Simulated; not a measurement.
Method: DFT PBE, scalar-relativistic, plane waves, PAW. All cells share a 420 eV cutoff and Γ-centred k meshes spaced at most about 0.3 Å⁻¹ (2π included). No spin polarisation.

The zero of energy is the elements' standard structures at the same level; no fitted shifts are applied. The references include black phosphorus.

These are static total energies at zero pressure. Only the structures computed here compete, so a lower one can exist. Kohn–Sham gaps at this level usually fall short of measured ones. The reference form of P is held partly by dispersion forces, which this level lacks.

A search for Al2BP3 gave 10 distinct relaxed structures. Coordination counts P atoms around Al and B (those within 1.25 times the shortest such distance or 1.15 times the sum of covalent radii; a plus sign parts nearer from farther groups). Cells relaxed within their symmetry can be saddle points.

Question: What is the best candidate for Al2BP3?

Answer: The one with Al and B ordered on zinc blende sites, space group I-4m2 (No. 119), reached from: Al and B ordered on zinc blende sites. It has a = 3.623 Å, c = 16.111 Å, 17.6 Å³/atom, a gap of 0.90 eV on the mesh. Al is surrounded by 4 P at 2.33–2.35 Å; B is surrounded by 4 P at 2.11 Å; P on a site of symmetry 2mm has 2 B at 2.11 Å and 2 Al at 2.35 Å; P on a site of symmetry -4m2 is surrounded by 4 Al at 2.33 Å. Its energy over the elements is −0.342 eV/atom. Whether it is stable depends on the other phases of the system, which aren't compared here. An observed structure of this formula, if there is one, may be missing.

```xyz
6
Lattice="-1.8115 1.8115 8.0555 1.8115 -1.8115 8.0555 1.8115 1.8115 -8.0555" Properties=species:S:1:pos:R:3 pbc="T T T"
Al    0.0000    0.0000   10.6211
Al    0.0000    0.0000    5.4899
B     0.0000    0.0000    0.0000
P     0.0000    1.8115    1.0763
P     1.8115    0.0000    4.0277
P     0.0000    1.8115    6.9792
```

Question: How much higher is the P6_3mc structure with 17.8 Å³/atom and coordination Al 4, B 1+3 (reached from: Al and B ordered on wurtzite sites)?

Answer: 38 meV/atom. Its gap on the mesh is 0.92 eV.

Question: How much higher is the P3m1 structure with 17.8 Å³/atom and coordination Al 4, B 1+3 (reached from: Al and B ordered on zinc blende sites)?

Answer: 27 meV/atom. Its gap on the mesh is 1.07 eV.
